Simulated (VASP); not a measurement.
The system is SnGeTe3.

```
Sn Ge Te
1.0
     2.14812    1.24022    9.45900
    -2.14812    1.24022    9.45900
     0.00000   -2.48044    9.45900
Sn Ge Te
1 1 3
Direct
  0.60255 0.60255 0.60255
  0.40193 0.40193 0.40193
  0.20955 0.20955 0.20955
  0.78576 0.78576 0.78576
  0.99988 0.99988 0.99988
```

The cell was built by a generator and needn't be a form met in nature.

```yaml
Program: VASP 6.6.1
Task: relaxation of cell and atoms
Functional: PBE
Potentials_or_basis: VASP PAW PBE potentials, release 64 (Sn_d, Ge_d, Te)
Cutoff: 520 eV
k_mesh: 8 × 8 × 8
Occupations: gaussian, width 0.1 eV
Spin: no spin polarisation
```

At the start: pressure 0.1 GPa; volume 30.24 Å³/atom.

Q: How do energy, volume and symmetry change on relaxing?

A: Over 31 steps the energy falls by 9.6 meV/atom and the volume is 31.11 Å³/atom (+2.9 %); space group R3m (No. 160, to 0.05 Å).

Step by step:
```
step  energy change (eV)  largest force (eV/Å)  pressure (GPa)  volume (Å³)
   1              0.0000                0.1694            0.07       151.20
   2             -0.0081                0.1075           -0.05       151.48
   3             -0.0182                0.1352           -0.46       152.26
   4             -0.0224                0.1038            0.06       150.55
   5             -0.0225                0.1017            0.14       150.42
   6             -0.0225                0.1027            0.08       150.47
   7             -0.0240                0.0985            0.08       150.62
   8             -0.0282                0.0872            0.11       151.08
   9             -0.0339                0.1453            0.17       151.98
  10             -0.0319                0.3881            0.44       153.74
  11             -0.0354                0.2380            0.24       152.67
  12             -0.0366                0.2273            0.20       152.97
  13             -0.0394                0.1940            0.02       153.89
  14             -0.0418                0.1265           -0.29       155.73
  15             -0.0435                0.1033           -0.15       155.52
  16             -0.0444                0.0841           -0.06       155.35
  17             -0.0448                0.0914            0.11       155.01
  18             -0.0449                0.0762            0.01       155.13
  19             -0.0449                0.0795            0.05       155.11
  20             -0.0453                0.0726            0.01       155.23
  21             -0.0459                0.0741           -0.07       155.60
  22             -0.0459                0.0918           -0.14       155.76
  23             -0.0462                0.0867           -0.08       155.69
  24             -0.0468                0.0712            0.01       155.47
  25             -0.0470                0.0763            0.22       155.03
  26             -0.0471                0.0638            0.08       155.23
  27             -0.0475                0.0449            0.04       155.37
  28             -0.0479                0.0177           -0.03       155.67
  29             -0.0479                0.0141           -0.05       155.71
  30             -0.0479                0.0154           -0.04       155.70
  31             -0.0479                0.0074            0.04       155.57
```

Final structure:
```
Sn Ge Te
1.0
     2.08639    1.20458   10.31701
    -2.08639    1.20458   10.31701
     0.00000   -2.40916   10.31701
Sn Ge Te
1 1 3
Direct
  0.60510 0.60510 0.60510
  0.39905 0.39905 0.39905
  0.21541 0.21541 0.21541
  0.78063 0.78063 0.78063
  0.99947 0.99947 0.99947
```

The PBE cell relaxation behind this (5 atoms in its input) needed 57 min on 4 MPI ranks of Intel Xeon 6975P-C (Granite Rapids). Command: `mpirun -np 4 vasp_std > vasp.out`. The host was shared with other jobs.
